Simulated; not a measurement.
# CaGe2: the cost of one run

Program: an electronic-structure code. Level of theory: DFT PBE, scalar-relativistic, plane waves, PAW. These are calculated values, not measurements.

**1. The structure to begin with**

It takes space group R-3m (No. 166, trigonal). The conventional cell has a = 4.049 Å, b = 4.049 Å, c = 30.463 Å, α = 90.00°, β = 90.00°, γ = 120.00°. Ca (site symmetry 3m) is surrounded by 7 Ge at 3.04 to 3.18 Å. Ge (site symmetry 3m) has 3 Ge at 2.60 Å as nearest neighbours. Ge (site symmetry 3m) is surrounded by 3 Ge at 2.56 Å.

Coordinates:

```cif
data_structure
_symmetry_space_group_name_H-M 'R-3m:H'
_symmetry_Int_Tables_number 166
_cell_length_a 4.0493
_cell_length_b 4.0493
_cell_length_c 30.4634
_cell_angle_alpha 90.000
_cell_angle_beta 90.000
_cell_angle_gamma 120.000
_cell_volume 432.58
loop_
_atom_site_label
_atom_site_type_symbol
_atom_site_symmetry_multiplicity
_atom_site_Wyckoff_symbol
_atom_site_fract_x
_atom_site_fract_y
_atom_site_fract_z
_atom_site_occupancy
Ca1 Ca 6 c 0.66667 0.33333 0.25257 1
Ge1 Ge 6 c 0.66667 0.33333 0.14816 1
Ge2 Ge 6 c 0.33333 0.66667 0.31617 1
```

The structure comes from the Materials Project (structure only).

(A quick probe on a coarse mesh, which set the mesh and smearing, is not shown.)

**3. The relaxation**

input.yaml

```yaml
crystal:
  lattice:
    - [2.0246378771, 1.1689252233, 10.154470322]
    - [-2.0246378771, 1.1689252233, 10.154470322]
    - [0.0, -2.3378504467, 10.154470322]
  atoms:
    - { symbol: Ca, position: [0.919238, 0.919238, 0.919238] }
    - { symbol: Ca, position: [0.080762, 0.080762, 0.080762] }
    - { symbol: Ge, position: [0.814827, 0.814827, 0.814827] }
    - { symbol: Ge, position: [0.185173, 0.185173, 0.185173] }
    - { symbol: Ge, position: [0.649501, 0.649501, 0.649501] }
    - { symbol: Ge, position: [0.350499, 0.350499, 0.350499] }
basis:
  ecutwfc: 420
kpoints:
  mp_grid: { grid: [12, 12, 12] }
hamiltonian:
  xc: pbe
scf:
  occupations: { method: gaussian, width: 0.1 }
output:
  forces: true
  stress: true
  eigenvalues: true
relax:
  adjacent_minimum: "off"
  f_tol: 0.005
  max_steps: 80
  cell: { stress_tol: 0.05 }
```

Command:

```sh
$ dft run input.yaml --threads 2 --pin off --max-ram 5120MiB --backend cpu --events-out ev --progress --plain --runs-dir out
```

Q: Estimate wall time and peak memory on 2 threads of Arm Neoverse V2, shared host.

About 2 min, with a peak of 1 GiB.
